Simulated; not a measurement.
The elements of this relaxed trial sheet are hidden behind letters. The sheet is periodic along a and b; c holds vacuum.

```
lattice vectors (Å)
   3.2775    0.0000    0.0000
  -1.6387    2.8384    0.0000
   0.0000    0.0000   29.7378
fractional positions
X 0.0000 0.0000 0.2858
Z 0.6667 0.3333 0.2326
Z 0.6667 0.3333 0.3390
```

Theory: DFT PBE, scalar-relativistic, plane waves, PAW. The final run on the 3-atom cell used 420 eV, a Γ-centred 9×9×1 mesh, 0.02 eV smearing and no spin polarisation.

```
Layer group                              : p-6m2 (No. 78)
In-plane cell                            : a = 3.277 Å, b = 3.277 Å, γ = 120.0°
Area per atom                            : 3.10 Å²
Thickness between the outermost nuclei   : 3.17 Å
Energy over the elements                 : −1.562 eV/atom
Gap on the 9×9×1 mesh of the 3-atom cell : 0.93 eV
```

Energies are uncorrected and count from the elements' standard states at the same level.

Task: X is a d-block element of period 4 and Z is a p-block element of period 3. Which elements are they?

Result: X = Ti, Z = Cl, so the formula is TiCl2. Ti at height 1.58 Å has 6 Cl at 2.47 Å; Cl at height 0.00 Å has 3 Ti at 2.47 Å. Other elements may fit the hints; this set was computed.

Kohn–Sham gaps at this level usually fall short of measured ones. A later test with randomly moved atoms came back to the same energy, though modes that don't fit the test's cell weren't probed.

Wall-clock times with 3 atoms in the input, where recorded: PBE single point, 12 s; PBE cell relaxation (2 runs), 25 to 42 s each. They ran on one thread of Arm Neoverse V2. Launch command: `dft run input.yaml --threads 1 --pin off --max-ram 2048MiB --backend cpu --events-out ev --progress --plain --runs-dir out`. Each time covers all that its run computed. The hosts were shared with other jobs. The program was a development build.
